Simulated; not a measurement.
## How settings move the G0W0 gap of BaO (CsCl type)

BaO in the CsCl-type structure, relaxed with r2SCAN; one-shot G0W0 without spin-orbit coupling. (Calculated; spin-unpolarised; the phase may be known or hypothetical.)

Space group Pm-3m (No. 221). a = 3.319 Å, b = 3.319 Å, c = 3.319 Å, α = 90.00°, β = 90.00°, γ = 90.00°
```json
{"atom": "Ba", "site": "1a", "symmetry": "m-3m", "x": "0.0000", "y": "0.0000", "z": "0.0000"}
{"atom": "O", "site": "1b", "symmetry": "m-3m", "x": "0.5000", "y": "0.5000", "z": "0.5000"}
```

Gaps are read over the mesh points alone. G0W0 here is at a finite number of bands, screening cutoff and k mesh, not at the basis limit.
```csv
start,potentials,frequency model,mesh,empty bands,screening cutoff (eV),Kohn-Sham gap (eV),G0W0 gap (eV)
PBE,PAW,contour deformation,6×6×6,83,100,1.86,2.83
PBE,PAW,contour deformation,6×6×6,200,180,1.86,2.97
PBE,PAW,contour deformation,6×6×6,388,260,1.86,3.07
HSE06,PAW,contour deformation,6×6×6,200,180,3.17,3.54
r2SCAN,PAW,contour deformation,6×6×6,200,180,2.27,3.11
PBE0,PAW,contour deformation,6×6×6,200,180,3.91,3.76
PBE,PAW,Godby-Needs pole,6×6×6,200,180,1.86,2.90
PBE,PAW,contour deformation,8×8×8,59,80,1.86,2.82
PBE,norm-conserving,contour deformation,6×6×6,200,180,1.86,3.00
```

The quasiparticle gap on this mesh is 3.07 eV (direct at Γ), against 1.86 eV from PBE: +1.21 eV. Renormalisation factors Z lie between 0.72 and 0.82.

Raising bands and cutoff together moves the gap by +0.14 eV (100 to 180 eV), then +0.10 eV (180 to 260 eV); the last step is still large, so the basis limit isn't reached. Starting from HSE06 (3.17 eV against PBE's 1.86 eV) gives 3.54 eV, +0.57 eV from G0W0@PBE at the same screening cutoff. Starting from r2SCAN (2.27 eV against PBE's 1.86 eV) gives 3.11 eV, +0.14 eV from G0W0@PBE at the same screening cutoff. Starting from PBE0 (3.91 eV against PBE's 1.86 eV) gives 3.76 eV, +0.79 eV from G0W0@PBE at the same screening cutoff. The Godby-Needs plasmon pole differs from contour deformation by -0.07 eV. Norm-conserving potentials (wave cutoff 1240 eV against 420 eV) shift the quasiparticle gap by +0.02 eV and the PBE gap by 0.00 eV. r2SCAN runs take a wave cutoff of 500 eV.

The program warns that the k mesh is coarse for exact exchange in some of these runs, so their gaps aren't converged.

Cost: 9 timed runs behind this (inputs of 2 atoms) took 17 to 78 s of wall time each (median 40 s), on one NVIDIA H100 GPU, with 2 threads of AMD EPYC 7R13 (Zen 3). The hosts were shared, and the program was a development build.
